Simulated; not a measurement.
The calculation used an electronic-structure code, DFT PBE, scalar-relativistic, plane waves, PAW. All cells share a 420 eV cutoff and Γ-centred k meshes spaced at most about 0.3 Å⁻¹ (about 0.25 or finer for metals, 2π included). No spin polarisation.

All energies are static (0 K, no zero-point motion).

Two relaxed structures of Tl₃O:

A.

Space group Amm2 (No. 38). a = 9.712 Å, b = 3.519 Å, c = 6.090 Å, α = 90.00°, β = 90.00°, γ = 90.00°
| atom | site | symmetry | x | y | z |
| --- | --- | --- | --- | --- | --- |
| Tl | 2a | mm2 | 0.0000 | 0.5000 | 0.7340 |
| Tl | 4c | .m. | 0.3361 | 0.5000 | 0.3110 |
| O | 2b | mm2 | 0.5000 | 0.5000 | 0.6440 |

B.

Space group C2/m (No. 12). a = 6.158 Å, b = 3.568 Å, c = 9.966 Å, α = 90.00°, β = 99.53°, γ = 90.00°
```json
{"atom": "Tl", "site": "4i", "symmetry": "m", "x": "0.3743", "y": "0.0000", "z": "0.6556"}
{"atom": "Tl", "site": "2b", "symmetry": "2/m", "x": "0.5000", "y": "0.0000", "z": "0.0000"}
{"atom": "O", "site": "2c", "symmetry": "2/m", "x": "0.0000", "y": "0.0000", "z": "0.5000"}
```

Question: Which is lower in energy, and by how much?

Answer: B is lower, by 39 meV/atom. A has space group Amm2 (No. 38), 26.0 Å³/atom and no gap on its mesh; B has space group C2/m (No. 12), 27.0 Å³/atom and no gap. Counting Tl atoms around O (those within 1.25 times the shortest such distance or 1.15 times the sum of covalent radii; the shortest distance is added where it is long for a bond), A and B both have O 6 from 2.6 Å. The lower one is the more open, so pressure narrows the difference. Origin: A, invented; B, invented, then shaken at random and relaxed again.

Spin–orbit coupling, which can matter for Tl, is left out. In Amm2, C2/m an odd number of electrons in the primitive cell allows no gap without spin; a larger cell or a magnetic state could open one. Cells relaxed within their symmetry can be saddle points.
